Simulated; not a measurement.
LaS: the change of energy above zero pressure cell and dispersion energy with volume per atom

Results calculated with an electronic-structure code, not measured. Plane-wave density functional theory, PAW datasets, Gaussian smearing 0.05 eV: one cell with all forces under 0.002 eV/angstrom; stress (xx yy zz yz xz xy) and pressure positive in compression; spin moments; energy counted from the lowest of this functional's runs near zero pressure.

Cell of the first row (space group Fm-3m, No. 225):
```
cell vectors (Å)
   0.0000     2.8580     2.8580
   2.8580     0.0000     2.8580
   2.8580     2.8580     0.0000
atoms (fractions of the cell vectors)
La  0.50000  0.50000  0.50000
S   0.00000  0.00000  0.00000
```

Settings of every row: functional revPBE; exact exchange fraction 0; fraction rule fixed; exchange screening 0 Å⁻¹; dispersion D3(BJ); spin treatment none; moment partition spheres; spin axis none; wave cutoff 420 eV; k mesh 8x8x8; SCF start atoms; lower state search light; symmetry use detected.

Atom first moment, atom hubbard u: 0 on all atoms.

Limits: no spin-orbit coupling, which matters for these elements.

```
row  volume per atom (Å³)  energy above zero pressure cell (meV per atom)  dispersion energy (meV per atom)  pressure (GPa)
  1                23.344                                           11.43                            -791.4            3.92
  2                23.831                                            2.75                            -773.6            1.85
  3                24.317                                               0                            -756.6               0
  4                24.585                                             0.8                            -747.5           -0.93
  5                24.803                                               ?                                 ?               ?
  6                24.923                                            3.94                            -736.4           -2.03
  7                 25.29                                            9.88                            -724.7           -3.13
```

Question: what energy above zero pressure cell and dispersion energy should row 5 give?

Worked fit of energy above zero pressure cell. Take u = (V_r/V)^(2/3) − 1 with V_r = 24.451 Å³ an atom, which is twice the finite (Eulerian) strain; such expansions in the strain, on which the Birch-Murnaghan equation of state is built, carry the rest volume and the bulk modulus. The shown rows have u = 0.03137, 0.01727, 0.00367, -0.00364, -0.01267, -0.02224. Least squares give energy above zero pressure cell = 0.204 − 108.6 × u + 14758 × u² + 3566 × u³ meV per atom; a parabola predicts inner rows, each left out in turn, worse (root mean square 0.023 against 0.0069 meV per atom). The rows lie off it by 0.00, 0.00, 0.00, 0.01, 0.00, 0.00. Its lowest point lies at u = 0.0037, or V = 24.32 Å³ an atom, and the curvature there gives the bulk modulus at fixed shape and fractions, B = (4/9)(1 + u)² E″(u)/V = 87.3 GPa. The withheld row has u = -0.00948, so the fit gives 0.204 − 108.6 × (-0.00948) + 14758 × (-0.00948)² + 3566 × (-0.00948)³ = 2.56 meV per atom.

The calculation gave 2.56 meV per atom. The fit meets it to the printed digit.

Worked fit of dispersion energy. Take u = (V_r/V)^(2/3) − 1 with V_r = 24.451 Å³ an atom, which is twice the finite (Eulerian) strain; such expansions in the strain, on which the Birch-Murnaghan equation of state is built, carry the rest volume and the bulk modulus. The shown rows have u = 0.03137, 0.01727, 0.00367, -0.00364, -0.01267, -0.02224. Least squares give dispersion energy = −752.03 − 1239.9 × u − 486 × u² meV per atom; a straight line predicts inner rows, each left out in turn, worse (root mean square 0.14 against 0.022 meV per atom). All shown rows lie on it to the printed digit. The withheld row has u = -0.00948, so the fit gives −752.03 − 1239.9 × (-0.00948) − 486 × (-0.00948)² = -740.3 meV per atom.

The calculation gave -740.3 meV per atom. The fit meets it to the printed digit.

The other values of row 5: pressure -1.65 GPa.

Timing: 7 timed runs behind this (inputs of 2 atoms) took 0.46 to 0.94 s of wall time each (median 0.47 s), on 4 threads of Arm Neoverse V2. Launch command: `dft run input.yaml --threads 4 --pin off --max-ram 6144MiB --backend cpu --events-out ev --progress --plain --runs-dir out`. The hosts were shared, so the times are rough. The program was a development build.
